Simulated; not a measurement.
The calculation used DFT PBE, scalar-relativistic, plane waves, PAW. Settings: cutoff 420 eV, Γ-centred meshes spaced at most about 0.3 Å⁻¹, and about 0.25 Å⁻¹ or finer for metals (2π included), Gaussian smearing. No spin polarisation.

Formation energies are uncorrected and refer to the elements' standard structures at the same level (N₂ as a molecule).

All energies are static (0 K, no zero-point motion). The comparison covers the computed candidates alone.

A search for Nb₅N gave 8 distinct relaxed structures. Coordination counts Nb atoms around N (those within 1.25 times the shortest such distance or 1.15 times the sum of covalent radii, 1.27 where that leaves under three). Cells relaxed within their symmetry can be saddle points.

Task: Which structure of Nb₅N came out lowest?

Result: The one with space group I4/mmm (No. 139), reached from: a cell proposed by chemical analogy. It has a = 3.242 Å, c = 18.248 Å, 16.0 Å³/atom, no gap on the mesh. Nb on a site of symmetry 4mm is surrounded by 1 N at 2.07 Å, 4 Nb at 2.83 Å and 9 Nb at 3.09–3.33 Å; Nb on a site of symmetry 4/mmm is surrounded by 4 N at 2.29 Å, 12 Nb at 3.09–3.24 Å and 2 Nb at 3.73 Å; Nb on a second site of symmetry 4mm has 8 Nb at 2.83 Å, 5 Nb at 3.24–3.33 Å and 1 Nb at 3.73 Å; N has 2 Nb at 2.07 Å and 4 Nb at 2.29 Å. Its energy over the elements is −0.38 eV/atom. A negative formation energy is needed for stability but isn't enough: competing phases decide. An observed structure of this formula, if there is one, may be missing.

```xyz
6
Lattice="-1.6209 1.6209 9.1240 1.6209 -1.6209 9.1240 1.6209 1.6209 -9.1240" Properties=species:S:1:pos:R:3 pbc="T T T"
Nb    0.0000    0.0000   16.1820
Nb    0.0000    0.0000    2.0660
Nb    0.0000    0.0000    9.1240
Nb    0.0000    0.0000    5.3920
Nb    0.0000    0.0000   12.8560
N     0.0000    0.0000    0.0000
```

Task: How much higher is the P-3m1 structure with 16.2 Å³/atom and coordination N 6 (reached from: a cell proposed by chemical analogy)?

Result: 131 meV/atom. It has no gap on its mesh.

Task: How much higher is the P4/nmm structure with 15.7 Å³/atom and coordination N 6 (reached from: a cell proposed by chemical analogy)?

Result: 46 meV/atom. It has no gap on its mesh.

Some candidate types were left out of the draw beforehand, so a known form may be missing.
